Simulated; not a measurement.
All numbers below come from DFT PBE, scalar-relativistic, plane waves, PAW. Cutoff 420 eV, Γ-centred meshes of about 0.25 Å⁻¹ or finer for metals and 0.3 Å⁻¹ for insulators (2π included), Gaussian smearing. No spin polarisation.

Relaxed forms of AlB3P4:

Cell 1. Space group R3m (No. 160), trigonal, a = 3.354 Å, c = 33.943 Å. Al is surrounded by 3 P at 2.23 Å and 1 P at 2.39 Å; B on its first site has 4 P at 1.97–2.03 Å; around B on its second site lie 4 P at 1.97–2.04 Å; P on its first site is surrounded by 1 B at 1.97 Å and 3 Al at 2.23 Å; 4 more sites not described.

Cell 2. Space group I-42m (No. 121), tetragonal, a = 4.810 Å, c = 9.560 Å. Al is surrounded by 4 P at 2.28 Å; around B on a site of symmetry -42m lie 4 P at 1.99 Å; around B on a site of symmetry -4 lie 4 P at 2.04 Å; P has 3 B at 1.99–2.04 Å and 1 Al at 2.28 Å.

Cell 3. Space group P-4m2 (No. 115), tetragonal, a = 3.345 Å, c = 9.837 Å. Al has 4 P at 2.30 Å; around B on a site of symmetry 2mm lie 4 P at 2.00–2.01 Å; B on a site of symmetry -4m2 is surrounded by 4 P at 2.01 Å; P on its first site has 4 B at 2.01 Å; 1 more site not described.

Q: Order them by Kohn–Sham gap, widest first, and say which is lowest in energy.

A: Gaps on the mesh: 0.92 eV for cell 2, 0.51 eV for cell 3, none for cell 1. Lowest in energy is cell 3; cell 2 lies 21 meV/atom higher and cell 1 lies 37 meV/atom higher. The widest gap doesn't belong to the lowest form. Counting P atoms around Al and B (those within 1.25 times the shortest such distance or 1.15 times the sum of covalent radii): cell 1 (R3m, 13.8 Å³/atom) has Al 4, B 4; cell 2 (I-42m, 13.8 Å³/atom) has Al 4, B 4; cell 3 (P-4m2, 13.8 Å³/atom) has Al 4, B 4.

Gaps are read on each cell's k mesh and can be smaller between its points; Kohn–Sham gaps at this level usually fall short of measured ones, and a small gap can close altogether. The zero gap of R3m may come from the functional, which often closes small gaps, or the cell may be a true semimetal. With atoms moved at random, cell 2 and cell 3 came back. Cell 1 had no clear such test and can be a saddle point. Some candidate types were left out of the draw beforehand, so a known form may be missing.

Wall times, where recorded: PBE cell relaxation (3 runs, 8 atoms), 46 s to 3.7 min each on one thread; PBE phonon run, 7.8 min on 3 threads. They ran on Arm Neoverse V2. Launch command of the longest: `dft run input.yaml --threads 3 --pin off --max-ram 7680MiB --backend cpu --events-out ev --progress --plain --runs-dir out`. The times give a sense of scale, and aren't a controlled comparison. The hosts were shared, and the program was a development build.
